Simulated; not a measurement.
**Notes on NaF**

```
Na F
1.0
    -2.28821    4.56560    2.26242
     2.31212   -0.00308    2.29249
     2.30060    2.28477    0.00845
Na F
2 2
Direct
  0.00380 0.94824 0.01111
  0.49421 0.46996 0.03288
  0.24426 0.73675 0.50602
  0.76498 0.22398 0.48212
```

The numbers come from plane-wave PAW DFT: PBEsol, no spin polarisation, 420 eV, 4×6×7 (shifted by 0.5, 0.5, 0 steps) k points, fermi-dirac occupations (width 0.1 eV). Nothing was relaxed.

Q: Give the Bader charges.

A: Bader charges in e: Na +0.87, F -0.87. In the mean Na gives up most and F takes most.

Q: What does the stress say?

A: The pressure is 2.3 GPa (compression positive), so with the atoms held at these fractions the cell would first expand.

Q: Is it stable against the elements?

A: -2.69 eV an atom against the elements' usual phases (free molecules for gases, crystals otherwise, with no correction for O₂ or N₂), so it is bound against them; other compounds may still compete. Relaxing would lower it.

Q: Which atom feels the largest force, and which way?

A: The largest is on F4: 0.46 eV/Å, components (0.29, -0.08, -0.34). It makes 137° with the line to a nearest neighbour, Na1 at 2.20 Å, pointing away from it.

Q: Describe some of the short contacts.

A: Na–F at 2.20 Å: least valence density 0.18 e/Å³ and ELF 0.04 there, a closed-shell (ionic or weak) contact. These are pseudo-fields; inside the PAW spheres they differ from the all-electron ones.

Q: What is the character of the valence top and the conduction bottom?

A: Within 0.7 eV of the edges, the states project mainly on F p (99 %) below the gap and on Na s (73 %) and F s (17 %) above it.

Q: What is the band gap?

A: The gap on the k mesh is 6.63 eV; the mesh may miss the band edges, so the true gap of this level can be smaller.

Origin: a known structure type with other elements, at an estimated volume, so it need not be a known compound. Caveats: an odd or shifted mesh can miss the band edges, so this level's true gap may be smaller.

Timing: the run behind this (4 atoms in its input) took 20 s of wall time on one thread (processor not recorded). The program was a development build.
